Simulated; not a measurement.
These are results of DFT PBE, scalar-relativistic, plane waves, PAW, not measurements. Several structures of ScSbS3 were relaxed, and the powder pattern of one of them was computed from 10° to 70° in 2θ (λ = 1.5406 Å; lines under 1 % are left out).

Cu Kα1 powder pattern (kinematic, no thermal factors).
2θ (°) (relative intensity): 17.95 (83), 27.06 (7), 27.24 (36), 27.25 (19), 28.70 (14), 28.71 (44), 28.75 (29), 28.77 (22), 32.75 (50), 32.78 (49), 32.85 (100), 32.89 (24), 36.36 (9), 38.69 (6), 38.73 (40), 38.82 (11), 38.87 (21), 45.90 (11), 45.92 (13), 45.97 (30), 46.07 (26), 46.13 (14), 48.14 (25), 48.15 (50), 49.05 (7), 49.07 (6), 49.12 (5), 51.72 (10), 51.78 (10), 51.87 (10), 54.09 (4), 54.26 (7), 55.80 (10), 56.01 (2), 56.10 (2), 56.20 (5), 56.21 (2), 56.21 (2), 57.00 (3), 57.01 (4), 57.06 (6), 57.09 (2), 59.42 (4), 59.45 (17), 59.54 (8), 59.59 (8), 61.68 (4), 61.80 (4), 61.93 (4), 63.06 (4), 63.12 (6), 63.25 (8), 63.32 (3), 63.35 (4), 63.40 (3), 63.52 (9), 63.60 (1), 68.56 (6), 68.65 (4), 68.71 (6), 68.72 (7), 68.87 (6), 68.88 (8), 68.97 (4)

Task: Which structure gives it?
A.

Space group P4mm (No. 99). a = 4.630 Å, b = 4.630 Å, c = 6.511 Å, α = 90.00°, β = 90.00°, γ = 90.00°
| atom | site | symmetry | x | y | z |
| --- | --- | --- | --- | --- | --- |
| Sc | 1b | 4mm | 0.5000 | 0.5000 | 0.4533 |
| Sb | 1a | 4mm | 0.0000 | 0.0000 | 0.8318 |
| S | 2c | 2mm. | 0.0000 | 0.5000 | 0.6216 |
| S | 1a | 4mm | 0.0000 | 0.0000 | 0.2080 |

B.

Space group Cm (No. 8). a = 6.540 Å, b = 3.777 Å, c = 9.877 Å, α = 90.00°, β = 90.26°, γ = 90.00°
| atom | site | symmetry | x | y | z |
| --- | --- | --- | --- | --- | --- |
| Sc | 2a | m | 0.3309 | 0.0000 | 0.6105 |
| Sb | 2a | m | 0.6670 | 0.0000 | 0.9850 |
| S | 2a | m | 0.9987 | 0.0000 | 0.7773 |
| S | 2a | m | 0.0013 | 0.0000 | 0.1405 |
| S | 2a | m | 0.6634 | 0.0000 | 0.4868 |

C.

Space group P-6m2 (No. 187). a = 4.119 Å, b = 4.119 Å, c = 7.926 Å, α = 90.00°, β = 90.00°, γ = 120.00°
| atom | site | symmetry | x | y | z |
| --- | --- | --- | --- | --- | --- |
| Sc | 1b | -6m2 | 0.0000 | 0.0000 | 0.5000 |
| Sb | 1c | -6m2 | 0.3333 | 0.6667 | 0.0000 |
| S | 2i | 3m. | 0.6667 | 0.3333 | 0.7964 |
| S | 1d | -6m2 | 0.3333 | 0.6667 | 0.5000 |

D.

Space group P6mm (No. 183). a = 4.335 Å, b = 4.335 Å, c = 9.078 Å, α = 90.00°, β = 90.00°, γ = 120.00°
| atom | site | symmetry | x | y | z |
| --- | --- | --- | --- | --- | --- |
| Sc | 1a | 6mm | 0.0000 | 0.0000 | 0.4407 |
| Sb | 1a | 6mm | 0.0000 | 0.0000 | 0.9155 |
| S | 2b | 3m. | 0.3333 | 0.6667 | 0.5378 |
| S | 1a | 6mm | 0.0000 | 0.0000 | 0.1686 |

Result: B. Its strongest line, at 2θ = 32.85°, has d = λ/(2 sin θ) = 2.724 Å and is the (1 1 2) reflection of the conventional Cm cell with a = 6.540 Å, b = 3.777 Å, c = 9.877 Å, β = 90.3°. The others have their strongest lines at 23.6° (A); 33.8° (C); 23.7° (D).

The cells needn't be stable.
